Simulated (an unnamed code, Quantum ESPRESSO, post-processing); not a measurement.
# Thickness dependence of 2H-MoS2, part 3 of 7

Wanted: polarisability and band edges of 2H-MoS2, layer by layer.

Quantum ESPRESSO 7.5; plane-wave DFT, PBE, GBRV ultrasoft pseudopotentials; geometry by the unnamed code with PAW datasets.

So far. Step 3 (SCF with pw.x, 1 layer: no field): The run needed 12 iterations to bring the estimated error under 1e-09 Ry; the largest force on any atom, held or free, is 0.02 eV/Å. Step 6 (Potential by pp.x, 1 layer): The slope in the vacuum is 0.100 eV/Å for an applied 0.10 V/Å, as it should be.

## Step 7: Bands along a path, 1 layer: no field

A bands run reads the converged density and follows the path given under K_POINTS.

Input file n1.f0.bands.in:

```
&control
  prefix = 'n1.f0.bands'
  outdir = './out'
  pseudo_dir = './pseudo'
  calculation = 'bands'
  tefield = .true.
  dipfield = .true.
/
&system
  ibrav = 0
  nat = 3
  ntyp = 2
  ecutwfc = 40
  ecutrho = 200
  occupations = 'smearing'
  smearing = 'fd'
  degauss = 0.004
  edir = 3
  emaxpos = 0.97
  eopreg = 0.04
  eamp = 0.0
  nbnd = 17
/
&electrons
  conv_thr = 1e-07
  mixing_beta = 0.4
  electron_maxstep = 120
  mixing_mode = 'local-TF'
/
ATOMIC_SPECIES
  S   32.0600  s_pbe_v1.4.uspp.F.UPF
  Mo  95.9500  mo_pbe_v1.uspp.F.UPF
CELL_PARAMETERS angstrom
  3.18485646550627 -0.00000000000000 0.00000000000000
  -1.59242823275313 2.75816660653554 -0.00000000000000
  0.00000000000000 0.00000000000000 20.26259773800000
ATOMIC_POSITIONS crystal
  S   0.333333333333 0.666666666667 0.422864056167
  Mo  -0.000000000000 -0.000000000000 0.499999997446
  S   0.333333333333 0.666666666667 0.577135946387
K_POINTS crystal_b
4
  0.0000000000 0.0000000000 0.0000000000 12
  0.5000000000 0.0000000000 0.0000000000 12
  0.3333333333 0.3333333333 0.0000000000 12
  0.0000000000 0.0000000000 0.0000000000 1
```

Started as:

```bash
cp -r out/n1.f0.save out/n1.f0.bands.save
cp out/n1.f0.xml out/n1.f0.bands.xml
OMP_NUM_THREADS=1 mpirun -n 4 pw.x -nk 4 -in n1.f0.bands.in > n1.f0.bands.out
```

The log of the run:

```text
[banner, memory and clock lines left out]
Program PWSCF v.7.5 starts

          URL

     Presently no symmetry can be used with electric field

     Atomic positions and unit cell read from directory:
     ./out/n1.f0.bands.save/

     G-vector sticks info

     bravais-lattice index     =            0
     lattice parameter (alat)  =       6.0185  a.u.
     unit-cell volume          =    1201.1634 (a.u.)^3
     number of atoms/cell      =            3
     number of atomic types    =            2
     number of electrons       =        26.00
     number of Kohn-Sham states=           17
     kinetic-energy cutoff     =      40.0000  Ry
     charge density cutoff     =     200.0000  Ry
     Exchange-correlation= SLA  PW   PBE  PBE
                           (   1   4   3   4   0   0   0)

     celldm(1)=   6.018506  celldm(2)=   0.000000  celldm(3)=   0.000000
     celldm(4)=   0.000000  celldm(5)=   0.000000  celldm(6)=   0.000000

     crystal axes: (cart. coord. in units of alat)
               a(1) = (   1.000000  -0.000000   0.000000 )
               a(2) = (  -0.500000   0.866025  -0.000000 )
               a(3) = (   0.000000   0.000000   6.362170 )

     reciprocal axes: (cart. coord. in units 2 pi/alat)
               b(1) = (  1.000000  0.577350 -0.000000 )
               b(2) = (  0.000000  1.154701 -0.000000 )
               b(3) = (  0.000000  0.000000  0.157179 )

     PseudoPot. # 1 for S  read from file:
     ./pseudo/s_pbe_v1.4.uspp.F.UPF
     Pseudo is Ultrasoft + core correction, Zval =  6.0
     Generated by new atomic code, or converted to UPF format
     Using radial grid of  907 points,  6 beta functions with:
                l(1) =   0
                l(2) =   0
                l(3) =   1
                l(4) =   1
                l(5) =   2
                l(6) =   2
     Q(r) pseudized with  8 coefficients,  rinner =    1.300   1.300   1.300
                                                       1.300   1.300

     PseudoPot. # 2 for Mo read from file:
     ./pseudo/mo_pbe_v1.uspp.F.UPF
     Pseudo is Ultrasoft + core correction, Zval = 14.0
     Generated by new atomic code, or converted to UPF format
     Using radial grid of  889 points,  6 beta functions with:
                l(1) =   0
                l(2) =   0
                l(3) =   1
                l(4) =   1
                l(5) =   2
                l(6) =   2
     Q(r) pseudized with  6 coefficients,  rinner =    1.000   1.000   1.000
                                                       1.000   1.000

     atomic species   valence    mass     pseudopotential
     S                 6.00    32.06000     S ( 1.00)
     Mo               14.00    95.95000     Mo( 1.00)

     No symmetry found

   Cartesian axes

     site n.     atom                  positions (alat units)
         1        S      tau(   1) = (  -0.0000000   0.5773503   2.6903329  )
         2        Mo     tau(   2) = (   0.0000000   0.0000000   3.1810849  )
         3        S      tau(   3) = (  -0.0000000   0.5773503   3.6718369  )

     number of k points=    37  Fermi-Dirac smearing, width (Ry)=  0.0040
                       cart. coord. in units 2pi/alat
        k(    1) = (   0.0000000   0.0000000   0.0000000), wk =   0.0540541
        k(    2) = (   0.0416667   0.0240563   0.0000000), wk =   0.0540541
        k(    3) = (   0.0833333   0.0481125   0.0000000), wk =   0.0540541
        k(    4) = (   0.1250000   0.0721688   0.0000000), wk =   0.0540541
        k(    5) = (   0.1666667   0.0962250   0.0000000), wk =   0.0540541
        k(    6) = (   0.2083333   0.1202813   0.0000000), wk =   0.0540541
        k(    7) = (   0.2500000   0.1443376   0.0000000), wk =   0.0540541
        k(    8) = (   0.2916667   0.1683938   0.0000000), wk =   0.0540541
        k(    9) = (   0.3333333   0.1924501   0.0000000), wk =   0.0540541
        k(   10) = (   0.3750000   0.2165064   0.0000000), wk =   0.0540541
        k(   11) = (   0.4166667   0.2405626   0.0000000), wk =   0.0540541
        k(   12) = (   0.4583333   0.2646189   0.0000000), wk =   0.0540541
        k(   13) = (   0.5000000   0.2886751   0.0000000), wk =   0.0540541
        k(   14) = (   0.4861111   0.3127314   0.0000000), wk =   0.0540541
        k(   15) = (   0.4722222   0.3367877   0.0000000), wk =   0.0540541
        k(   16) = (   0.4583333   0.3608439   0.0000000), wk =   0.0540541
        k(   17) = (   0.4444444   0.3849002   0.0000000), wk =   0.0540541
        k(   18) = (   0.4305556   0.4089564   0.0000000), wk =   0.0540541
        k(   19) = (   0.4166667   0.4330127   0.0000000), wk =   0.0540541
        k(   20) = (   0.4027778   0.4570690   0.0000000), wk =   0.0540541
        k(   21) = (   0.3888889   0.4811252   0.0000000), wk =   0.0540541
        k(   22) = (   0.3750000   0.5051815   0.0000000), wk =   0.0540541
        k(   23) = (   0.3611111   0.5292377   0.0000000), wk =   0.0540541
        k(   24) = (   0.3472222   0.5532940   0.0000000), wk =   0.0540541
        k(   25) = (   0.3333333   0.5773503   0.0000000), wk =   0.0540541
        k(   26) = (   0.3055556   0.5292377   0.0000000), wk =   0.0540541
        k(   27) = (   0.2777778   0.4811252   0.0000000), wk =   0.0540541
        k(   28) = (   0.2500000   0.4330127   0.0000000), wk =   0.0540541
        k(   29) = (   0.2222222   0.3849002   0.0000000), wk =   0.0540541
        k(   30) = (   0.1944444   0.3367877   0.0000000), wk =   0.0540541
        k(   31) = (   0.1666667   0.2886751   0.0000000), wk =   0.0540541
        k(   32) = (   0.1388889   0.2405626   0.0000000), wk =   0.0540541
        k(   33) = (   0.1111111   0.1924501   0.0000000), wk =   0.0540541
        k(   34) = (   0.0833333   0.1443376   0.0000000), wk =   0.0540541
        k(   35) = (   0.0555556   0.0962250   0.0000000), wk =   0.0540541
        k(   36) = (   0.0277778   0.0481125   0.0000000), wk =   0.0540541
        k(   37) = (   0.0000000   0.0000000   0.0000000), wk =   0.0540541

     Dense  grid:    57491 G-vectors     FFT dimensions: (  27,  27, 180)

     Smooth grid:    40883 G-vectors     FFT dimensions: (  25,  25, 160)

     The potential is recalculated from file :
     ./out/n1.f0.bands.save/charge-density

     negative rho (up, down):  2.882E-03 0.000E+00

     Adding external electric field

     Computed dipole along edir(3) :
        Dipole                0.0000 Ry au,          0.0001 Debye
        Dipole field          0.0000 Ry au,

        Potential amp.       -0.0000 Ry
        Total length         36.7591 bohr

     Starting wfcs are   21 randomized atomic wfcs

     Band Structure Calculation
     Davidson diagonalization with overlap

[...]
-3.6229  -3.0042  -2.5913  -2.3943  -1.0565   1.6659   1.7544   1.8761
     1.9246

          k = 0.0833 0.0481 0.0000 (  5083 PWs)   bands (ev):

   -61.9424 -36.0690 -35.8964 -35.8769 -15.0174 -13.7759  -6.5211  -3.8775
    -3.5434  -3.3033  -2.7109  -2.2146  -1.0970   1.5743   1.6790   1.8397
     1.8859

          k = 0.1250 0.0722 0.0000 (  5101 PWs)   bands (ev):

   -61.9395 -36.0631 -35.9262 -35.8837 -14.8938 -13.7250  -6.3876  -4.1217
    -3.6215  -3.4157  -2.8862  -2.1172  -1.1831   1.4449   1.5050   1.7154
     2.0763

          k = 0.1667 0.0962 0.0000 (  5097 PWs)   bands (ev):

   -61.9357 -36.0555 -35.9649 -35.8926 -14.7278 -13.6568  -6.2280  -4.4003
    -3.9469  -3.2469  -3.0932  -2.1235  -1.3310   1.2500   1.5212   1.5716
     2.2956

          k = 0.2083 0.1203 0.0000 (  5105 PWs)   bands (ev):

   -61.9312 -36.0466 -36.0096 -35.9028 -14.5266 -13.5744  -6.0820  -4.6623
    -4.2750  -3.3106  -3.0473  -2.2192  -1.5366   1.1406   1.4287   1.6422
     2.5169

          k = 0.2500 0.1443 0.0000 (  5112 PWs)   bands (ev):

   -61.9265 -36.0572 -36.0370 -35.9139 -14.2995 -13.4819  -6.0170  -4.8461
    -4.6004  -3.5221  -2.8308  -2.3652  -1.7597   1.1240   1.3045   1.8454
     2.7200

          k = 0.2917 0.1684 0.0000 (  5120 PWs)   bands (ev):

   -61.9217 -36.1045 -36.0274 -35.9249 -14.0588 -13.3849  -6.0882  -4.9173
    -4.9144  -3.7158  -2.6138  -2.5215  -1.9356   1.1815   1.2126   2.0897
     2.8925

          k = 0.3333 0.1925 0.0000 (  5138 PWs)   bands (ev):

   -61.9172 -36.1482 -36.0185 -35.9351 -13.8197 -13.2899  -6.2608  -5.2038
    -4.9336  -3.8832  -2.6611  -2.4138  -2.0066   1.1601   1.2874   2.3335
     3.0293

          k = 0.3750 0.2165 0.0000 (  5140 PWs)   bands (ev):

   -61.9134 -36.1856 -36.0107 -35.9438 -13.6003 -13.2043  -6.4596  -5.4526
    -4.9665  -4.0185  -2.7715  -2.2469  -1.9590   1.1458   1.4182   2.5421
     3.1302

          k = 0.4167 0.2406 0.0000 (  5144 PWs)   bands (ev):

   -61.9104 -36.2141 -36.0048 -35.9506 -13.4213 -13.1357  -6.6334  -5.6447
    -5.0233  -4.1177  -2.8491  -2.1238  -1.8382   1.1579   1.5509   2.6937
     3.1983

          k = 0.4583 0.2646 0.0000 (  5132 PWs)   bands (ev):

   -61.9086 -36.2319 -36.0011 -35.9548 -13.3032 -13.0913  -6.7506  -5.7661
    -5.0751  -4.1782  -2.8945  -2.0496  -1.7206   1.1776   1.6563   2.7817
     3.2373

          k = 0.5000 0.2887 0.0000 (  5140 PWs)   bands (ev):

   -61.9080 -36.2380 -35.9998 -35.9562 -13.2618 -13.0758  -6.7920  -5.8077
    -5.0956  -4.1985  -2.9093  -2.0249  -1.6728   1.1867   1.6979   2.8100
     3.2499

          k = 0.4861 0.3127 0.0000 (  5128 PWs)   bands (ev):

   -61.9079 -36.2371 -35.9997 -35.9580 -13.2581 -13.0735  -6.7807  -5.8169
    -5.0916  -4.2006  -2.9067  -2.1038  -1.6331   1.1910   1.7016   2.8256
     3.2149

          k = 0.4722 0.3368 0.0000 (  5136 PWs)   bands (ev):

   -61.9077 -36.2345 -35.9993 -35.9632 -13.2469 -13.0665  -6.7467  -5.8441
    -5.0799  -4.2054  -2.9003  -2.2856  -1.5644   1.1997   1.7155   2.8678
     3.1216

          k = 0.4583 0.3608 0.0000 (  5142 PWs)   bands (ev):

   -61.9073 -36.2303 -35.9986 -35.9718 -13.2288 -13.0553  -6.6907  -5.8886
    -5.0612  -4.2086  -2.8940  -2.5218  -1.5039   1.2017   1.7464   2.8913
     3.0320

          k = 0.4444 0.3849 0.0000 (  5154 PWs)   bands (ev):

   -61.9069 -36.2244 -35.9978 -35.9834 -13.2047 -13.0404  -6.6135  -5.9484
    -5.0370  -4.2054  -2.8926  -2.7932  -1.4544   1.1847   1.8013   2.7703
     3.0888

          k = 0.4306 0.4090 0.0000 (  5154 PWs)   bands (ev):

   -61.9064 -36.2170 -35.9975 -35.9967 -13.1757 -13.0226  -6.5164  -6.0201
    -5.0088  -4.1917  -3.0874  -2.9009  -1.4103   1.1422   1.8813   2.6069
     3.2015

          k = 0.4167 0.4330 0.0000 (  5168 PWs)   bands (ev):

   -61.9058 -36.2081 -36.0137 -35.9956 -13.1434 -13.0029  -6.4009  -6.0993
    -4.9792  -4.1655  -3.3933  -2.9220  -1.3651   1.0752   1.9808   2.4493
     3.3275

          k = 0.4028 0.4571 0.0000 (  5162 PWs)   bands (ev):

   -61.9052 -36.1980 -36.0314 -35.9944 -13.1095 -12.9826  -6.2693  -6.1804
    -4.9512  -4.1268  -3.7000  -2.9575  -1.3142   0.9891   2.0914   2.3107
     3.4537

          k = 0.3889 0.4811 0.0000 (  5168 PWs)   bands (ev):

   -61.9046 -36.1869 -36.0499 -35.9932 -13.0762 -12.9629  -6.2576  -6.1242
    -4.9298  -4.0776  -3.9947  -3.0061  -1.2558   0.8914   2.1974   2.2040
     3.5699

          k = 0.3750 0.5052 0.0000 (  5180 PWs)   bands (ev):

   -61.9041 -36.1750 -36.0683 -35.9922 -13.0459 -12.9453  -6.3255  -5.9700
    -4.9249  -4.2593  -4.0220  -3.0640  -1.1920   0.7916   2.1124   2.3095
     3.6675

          k = 0.3611 0.5292 0.0000 (  5180 PWs)   bands (ev):

   -61.9037 -36.1630 -36.0855 -35.9914 -13.0209 -12.9311  -6.3788  -5.8144
    -4.9574  -4.4613  -3.9670  -3.1232  -1.1302   0.7018   2.0556   2.3980
     3.7401

          k = 0.3472 0.5533 0.0000 (  5184 PWs)   bands (ev):

   -61.9034 -36.1525 -36.0994 -35.9908 -13.0040 -12.9218  -6.4133  -5.6773
    -5.0393  -4.5658  -3.9236  -3.1709  -1.0824   0.6370   2.0247   2.4588
     3.7838

          k = 0.3333 0.5774 0.0000 (  5184 PWs)   bands (ev):

   -61.9033 -36.1478 -36.1054 -35.9906 -12.9978 -12.9184  -6.4254  -5.6135
    -5.0953  -4.5905  -3.9062  -3.1903  -1.0635   0.6127   2.0156   2.4812
     3.7979

          k = 0.3056 0.5292 0.0000 (  5180 PWs)   bands (ev):

   -61.9038 -36.1599 -36.0876 -35.9915 -13.0271 -12.9332  -6.3729  -5.7982
    -4.8999  -4.5317  -3.9763  -3.1071  -1.1459   0.7112   2.0393   2.3817
     3.7502

          k = 0.2778 0.4811 0.0000 (  5176 PWs)   bands (ev):

   -61.9053 -36.1715 -36.0575 -35.9946 -13.1231 -12.9792  -6.2104  -6.0222
    -4.6920  -4.3123  -4.1236  -2.9093  -1.3463   0.9340   2.0704   2.1044
     3.6425

          k = 0.2500 0.4330 0.0000 (  5166 PWs)   bands (ev):

   -61.9080 -36.1706 -36.0261 -35.9999 -13.2893 -13.0546  -6.1352  -5.9403
    -4.6424  -4.2607  -3.9429  -2.6732  -1.5648   1.1206   1.7606   2.0499
     3.5284

          k = 0.2222 0.3849 0.0000 (  5148 PWs)   bands (ev):

   -61.9117 -36.1551 -36.0075 -35.9956 -13.5162 -13.1532  -6.1308  -5.5765
    -4.6812  -4.3410  -3.5560  -2.4412  -1.7349   1.1022   1.5431   1.9486
     3.4260

          k = 0.1944 0.3368 0.0000 (  5106 PWs)   bands (ev):

   -61.9165 -36.1260 -36.0169 -35.9674 -13.7843 -13.2664  -6.0432  -5.1457
    -4.7775  -4.3368  -3.2166  -2.2397  -1.8333   0.9442   1.4755   1.7887
     3.3013

          k = 0.1667 0.2887 0.0000 (  5100 PWs)   bands (ev):

   -61.9218 -36.0856 -36.0277 -35.9422 -14.0699 -13.3853  -5.9508  -4.8560
    -4.6998  -4.2141  -3.0088  -2.0869  -1.8285   0.8889   1.4216   1.6183
     3.1113

          k = 0.1389 0.2406 0.0000 (  5116 PWs)   bands (ev):

   -61.9275 -36.0391 -36.0380 -35.9206 -14.3505 -13.5012  -5.9693  -4.7916
    -4.3353  -3.9106  -3.0122  -1.9950  -1.6742   0.9705   1.4044   1.4822
     2.8471

          k = 0.1111 0.1925 0.0000 (  5106 PWs)   bands (ev):

   -61.9330 -36.0500 -35.9883 -35.9028 -14.6063 -13.6066  -6.1188  -4.5573
    -4.0412  -3.4861  -3.1632  -1.9717  -1.4413   1.1321   1.4145   1.4794
     2.5351

          k = 0.0833 0.1443 0.0000 (  5082 PWs)   bands (ev):

   -61.9378 -36.0597 -35.9420 -35.8889 -14.8216 -13.6953  -6.3127  -4.2456
    -3.7308  -3.3501  -3.0876  -2.0230  -1.2409   1.3468   1.4348   1.6357
     2.2201

          k = 0.0556 0.0962 0.0000 (  5076 PWs)   bands (ev):

   -61.9416 -36.0674 -35.9043 -35.8790 -14.9841 -13.7622  -6.4839  -3.9458
    -3.5100  -3.3916  -2.7864  -2.1544  -1.1176   1.5331   1.6097   1.7995
     1.9509

          k = 0.0278 0.0481 0.0000 (  5057 PWs)   bands (ev):

   -61.9440 -36.0722 -35.8797 -35.8731 -15.0851 -13.8038  -6.5979  -3.7292
    -3.6140  -3.0475  -2.6071  -2.3617  -1.0605   1.6526   1.7706   1.8519
     1.9143

          k = 0.0000 0.0000 0.0000 (  5033 PWs)   bands (ev):

   -61.9449 -36.0739 -35.8711 -35.8711 -15.1193 -13.8179  -6.6376  -3.6498
    -3.6498  -2.8128  -2.5486  -2.5486  -1.0450   1.7072   1.7072   1.9549
     1.9549

     XML data file, pseudopotentials, collected wavefunctions

```

Hardware: 4 MPI ranks of Arm Neoverse V1, shared host.

This step gave:

* dipole along the normal: 2.08e-5 e·Å
* valence top, on the run's zero: -1.045 eV
* conduction bottom, on the run's zero: 0.6127 eV

Band numbers count within the set of bands kept for display. Electronic bands along the path, in eV, zero at the highest filled level of the SCF mesh; v1 is the highest filled band, c1 the lowest empty one:

```csv
point,v4,v3,v2,v1,c1,c2,c3,c4
Γ,-1.77,-1.50,-1.50,0.00,2.75,2.75,3.00,3.00
halfway,-2.48,-1.79,-1.32,-0.71,2.17,2.35,2.89,3.77
M,-3.15,-1.86,-0.98,-0.63,2.23,2.74,3.86,4.30
halfway,-3.12,-2.35,-1.88,-0.32,2.12,3.03,3.49,4.37
K,-3.55,-2.86,-2.15,-0.02,1.66,3.06,3.53,4.84
halfway,-3.17,-1.96,-1.04,-0.78,1.93,2.47,2.66,4.16
Γ,-1.77,-1.50,-1.50,0.00,2.75,2.75,3.00,3.00
```

Along this path the valence top lies at Γ and the conduction bottom at K. The valence levels at Γ and K lie only 0.02 eV apart, so strain, functional or spin-orbit coupling can change their order; in real monolayers of this family spin-orbit coupling lifts K.

## Step 8: Polarisability from the dipole between 0 and 0.1 V/A, 1 layer

This step gave:

```
change of slope in the vacuum : 0.10000 eV/Å
polarisability a cell         : 3.556 Å³
sheet polarisability 4πα/A    : 5.087 Å
```

Table of change of the potential energy, second field less first by z:

```csv
z (Å),"change of the potential energy, second field less first (eV)"
0.0,-0.379
0.5,-0.708
1.0,-0.658
1.5,-0.608
2.0,-0.558
2.5,-0.508
3.0,-0.458
3.5,-0.408
4.0,-0.358
4.5,-0.308
5.0,-0.259
5.5,-0.209
6.0,-0.160
6.5,-0.112
7.0,-0.0690
7.5,-0.0354
8.0,-0.0165
8.5,-0.00822
9.0,-0.00482
9.5,-0.00362
10.0,-8.6e-4
10.5,0.00230
11.0,0.00415
11.5,0.00571
12.0,0.0112
12.5,0.0235
13.0,0.0500
13.5,0.0893
14.0,0.135
14.5,0.184
15.0,0.233
15.5,0.283
16.0,0.333
16.5,0.383
17.0,0.433
17.5,0.483
18.0,0.533
18.5,0.583
19.0,0.633
19.5,0.683
20.0,0.0866
```

(Part 3 of 7 ends here.)

[Logs are printed without paths, hosts, clocks, repeated set-up lines and the standing remarks that a program may print on its own settings, such as how far it seeks lower states.]

[Hosts, paths, dates, database ids (printed as entryN), source tags and the programs' standing remarks are cut or masked in the printed files.]

[Maps of the electrostatic potential energy from the unnamed code leave out the sawtooth potential of an applied field or a dipole correction, so their vacuum need not be flat; planar profiles and work functions include it.]
